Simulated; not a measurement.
**Structure search: one Si₂C₃ candidate**

Theory: DFT PBE, scalar-relativistic, plane waves, PAW. Cutoff 420 eV, Gaussian smearing, Γ-centred meshes. Cell and atoms relax first on a coarse mesh, the cell is then made exact in the group found at 0.06 to 0.08 Å, and last on a converged mesh; the steps can't lower the symmetry of their start. No spin polarisation.

This trial cell of Si₂C₃ was written down by chemical analogy (R3m, No. 160). Its size is a guess.

```cif
data_structure
_symmetry_space_group_name_H-M 'P 1'
_symmetry_Int_Tables_number 1
_cell_length_a 13.3780
_cell_length_b 13.3780
_cell_length_c 13.3780
_cell_angle_alpha 13.762
_cell_angle_beta 13.762
_cell_angle_gamma 13.762
_cell_volume 117.90
loop_
_atom_site_label
_atom_site_type_symbol
_atom_site_fract_x
_atom_site_fract_y
_atom_site_fract_z
_atom_site_occupancy
Si1 Si 0.60000 0.60000 0.60000 1
Si2 Si 0.20000 0.20000 0.20000 1
Si3 Si 0.40000 0.40000 0.40000 1
Si4 Si 0.80000 0.80000 0.80000 1
C1 C 0.99500 0.99500 0.99500 1
C2 C 0.95000 0.95000 0.95000 1
C3 C 0.55000 0.55000 0.55000 1
C4 C 0.75000 0.75000 0.75000 1
C5 C 0.15000 0.15000 0.15000 1
C6 C 0.35000 0.35000 0.35000 1
```

The zero of energy is the elements' standard structures at the same level; no fitted shifts are applied.

**Question.** Describe the relaxed structure.

**Answer.** The symmetry stays R3m (No. 160). The volume per atom shrinks by 18.3 %, from 11.8 to 9.6 Å³. The shortest distance goes from 1.79 Å (C–C) to 1.54 Å (C–C). Conventional cell: a = 3.011 Å, c = 36.800 Å. Around Si on its first site lie 4 C at 1.87–1.88 Å; around Si on its second site lie 4 C at 1.86–1.88 Å; around Si on its third site lie 4 C at 1.86–1.89 Å; around Si on its fourth site lie 4 C at 1.86–1.89 Å; around C on its first site lie 1 C at 1.54 Å and 3 C at 1.82 Å; 5 more sites not described.

```cif
data_structure
_symmetry_space_group_name_H-M 'P 1'
_symmetry_Int_Tables_number 1
_cell_length_a 12.3893
_cell_length_b 12.3893
_cell_length_c 12.3893
_cell_angle_alpha 13.957
_cell_angle_beta 13.957
_cell_angle_gamma 13.957
_cell_volume 96.29
loop_
_atom_site_label
_atom_site_type_symbol
_atom_site_fract_x
_atom_site_fract_y
_atom_site_fract_z
_atom_site_occupancy
Si1 Si 0.60332 0.60332 0.60332 1
Si2 Si 0.20094 0.20094 0.20094 1
Si3 Si 0.39624 0.39624 0.39624 1
Si4 Si 0.79850 0.79850 0.79850 1
C1 C 0.99694 0.99694 0.99694 1
C2 C 0.95506 0.95506 0.95506 1
C3 C 0.55214 0.55214 0.55214 1
C4 C 0.74725 0.74725 0.74725 1
C5 C 0.14972 0.14972 0.14972 1
C6 C 0.34490 0.34490 0.34490 1
```

**Question.** How does it come out in energy, and is it a metal?

**Answer.** The formation energy is +0.146 eV/atom and the gap on the 12×12×12 mesh of the 10-atom cell is 1.16 eV.

It can't be a ground state, since the elements alone are lower.

The last run used Gaussian smearing of 0.02 eV. Kohn–Sham gaps at this level usually fall short of measured ones. The reference form of C is held partly by dispersion forces, which this level lacks. A later test with randomly moved atoms came back to the same energy, though modes that don't fit the test's cell weren't probed.

Of two of the runs behind this (PBE cell relaxation; inputs of 10 atoms), the shorter took 72 s of wall time and the longer 4.7 min, on one thread of Arm Neoverse V2. Launch command: `dft run input.yaml --threads 1 --pin off --max-ram 2560MiB --backend cpu --events-out ev --progress --plain --runs-dir out`. The hosts were shared with other jobs. The program was a development build.
